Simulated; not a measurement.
# CoCu2SnSe4: the cost of one run

Method: DFT PBE+U (U_eff = 3.3 eV on Co 3d), scalar-relativistic, plane waves, PAW.

## Step 1: The system as given

Symmetry: I-42m, No. 121, tetragonal system. The conventional cell has a = 5.668 Å, b = 5.668 Å, c = 11.315 Å, α = 90.00°, β = 90.00°, γ = 90.00°. Co (site symmetry -42m) has 4 Se at 2.42 Å as nearest neighbours. Around Cu (site symmetry -4) lie 4 Se at 2.42 Å. Around Sn (site symmetry -42m) lie 4 Se at 2.56 Å. Around Se (site symmetry m) lie 2 Cu at 2.42 Å and 1 Co at 2.42 Å and 1 Sn at 2.56 Å.

Structure file:

```cif
data_structure
_symmetry_space_group_name_H-M 'I-42m'
_symmetry_Int_Tables_number 121
_cell_length_a 5.6676
_cell_length_b 5.6676
_cell_length_c 11.3146
_cell_angle_alpha 90.000
_cell_angle_beta 90.000
_cell_angle_gamma 90.000
_cell_volume 363.44
loop_
_atom_site_label
_atom_site_type_symbol
_atom_site_symmetry_multiplicity
_atom_site_Wyckoff_symbol
_atom_site_fract_x
_atom_site_fract_y
_atom_site_fract_z
_atom_site_occupancy
Co1 Co 2 a 0.00000 0.00000 0.00000 1
Cu1 Cu 4 d 0.00000 0.50000 0.25000 1
Sn1 Sn 2 b 0.50000 0.50000 0.00000 1
Se1 Se 8 i 0.23940 0.23940 0.13080 1
```

Starting moments: Co 3.00 μB.

## Step 2: First run, at the start cell

File input.yaml:

```yaml
crystal:
  lattice:
    - [-2.8338, 2.8338, 5.6573]
    - [2.8338, -2.8338, 5.6573]
    - [2.8338, 2.8338, -5.6573]
  atoms:
    - { symbol: Co, position: [0.0, 0.0, 0.0], spin: 3.0 }
    - { symbol: Cu, position: [0.75, 0.25, 0.5] }
    - { symbol: Cu, position: [0.25, 0.75, 0.5] }
    - { symbol: Sn, position: [0.5, 0.5, 0.0] }
    - { symbol: Se, position: [0.3702, 0.3702, 0.4788] }
    - { symbol: Se, position: [0.6298, 0.1086, 0.0] }
    - { symbol: Se, position: [0.8914, 0.8914, 0.5212] }
    - { symbol: Se, position: [0.1086, 0.6298, 0.0] }
basis:
  ecutwfc: 420
  ecutrho_ratio: 4
kpoints:
  mp_grid: { grid: [4, 4, 4] }
hamiltonian:
  xc: pbe
  hubbard: { sites: [{ species: Co, l: d, u_eff: 3.3 }] }
scf:
  occupations: { method: gaussian, width: 0.05 }
output:
  forces: true
  stress: true
  eigenvalues: true
  populations: true
  hubbard: { sites: [{ species: Co, l: d }] }
magnetization:
  spin_polarized: true
```

Command:

```console
$ dft run input.yaml --threads 8 --pin off --max-ram 22528MiB --backend cpu --events-out ev --progress --plain --runs-dir out
```

What time and memory should one allow on 8 threads of Arm Neoverse V1, shared host?

About 31 s, with a peak of 1.7 GiB.
